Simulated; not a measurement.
Relaxed sheet of MgI2 (a trial structure of the 1T type):

```yaml
crystal:
  lattice:
    - [4.13235, 0.00000, 0.00000]
    - [-2.06617, 3.57872, 0.00000]
    - [0.00000, 0.00000, 32.00000]
  periodic: [true, true, false]
  atoms:
    - { symbol: Mg, position: [0.00000, 0.00000, 0.50000] }
    - { symbol: I, position: [0.33333, 0.66667, 0.55256] }
    - { symbol: I, position: [0.66667, 0.33333, 0.44744] }
```

The calculation used DFT PBE+D3(BJ), scalar-relativistic, plane waves, PAW. Settings: cutoff 420 eV, Γ-centred mesh 6×6×1 on the computed 3-atom cell, Gaussian smearing of 0.02 eV; no spin polarisation. No periodic images along c.

Atoms relax at each strain; stress is positive in compression. Unstrained: gap 3.64 eV, thickness 3.364 Å.

(1) Which strain in the plane gives ΔE (meV/cell) = 16.1, σxx (N/m) = 0.91, σyy (N/m) = 0.91?

Spin-orbit coupling is left out, which matters for the bands of heavy elements.

Results:

(1) Biaxial strain of -2 %. Stress that grows in proportion gives ΔE = ½σεA, with A = 14.79 Å² unstrained and both stresses added, so ε is about -1.9 %; positive stress means squeezing. The gap is then 3.57 eV.

Wall-clock times with 3 atoms in the input, where recorded: PBE+D3(BJ) cell relaxation, 9.1 s; PBE+D3(BJ) relaxation (5 runs), 15 to 20 s each. They ran on one thread (processor not recorded). This isn't a like-for-like benchmark. The program was a development build.
